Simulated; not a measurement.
Reactions of C5H10, SMILES `C=CCCC`.

Isolated molecules relaxed with PBE0-D4/def2-TZVP; ΔE leaves out vibrations. CCSD(T)/CBS adds triple-zeta CCSD(T) − MP2 to the extrapolated MP2 energy (def2 sets, frozen cores). This one scheme is used for every species. Elements past krypton have def2 core potentials. For I outer-core shells are correlated without core-valence functions, which leaves a few kJ/mol of doubt a bond. Scalar relativity is left out up to krypton. One conformer a species, not always the lowest.

Q: Order these by ΔE at CCSD(T)/CBS, lowest first. (Estimate.)
A. `C=CCCC` + `CCC` → `C=CCCCCC` + CH₄
B. `C=CCCC` + `OC(F)F` → `CCOC(F)F` + `C=CC`
C. `C=CCCC` + `[SH][Zn][SH]` → `C[S][Zn][SH]` + `C=CCC`
D. `C=CCCC` + HI → `C=CI` + `CCC`
E. `C=CCCC` + H₂O → `C=CCO` + `CC`

A: A (-5.7 kJ/mol), D (+11.9 kJ/mol), C (+27.0 kJ/mol), B (+39.9 kJ/mol), E (+52.0 kJ/mol).

Largest T1 diagnostic: 0.014, for `[SH][Zn][SH]`.

Wall times of runs on species here: PBE0-D4/def2-TZVP vibrational analysis (13 runs), 0.8 s to 3.2 min each. They ran on 2 to 4 threads of Arm Neoverse V1 (where recorded). Some shared hosts; development build.
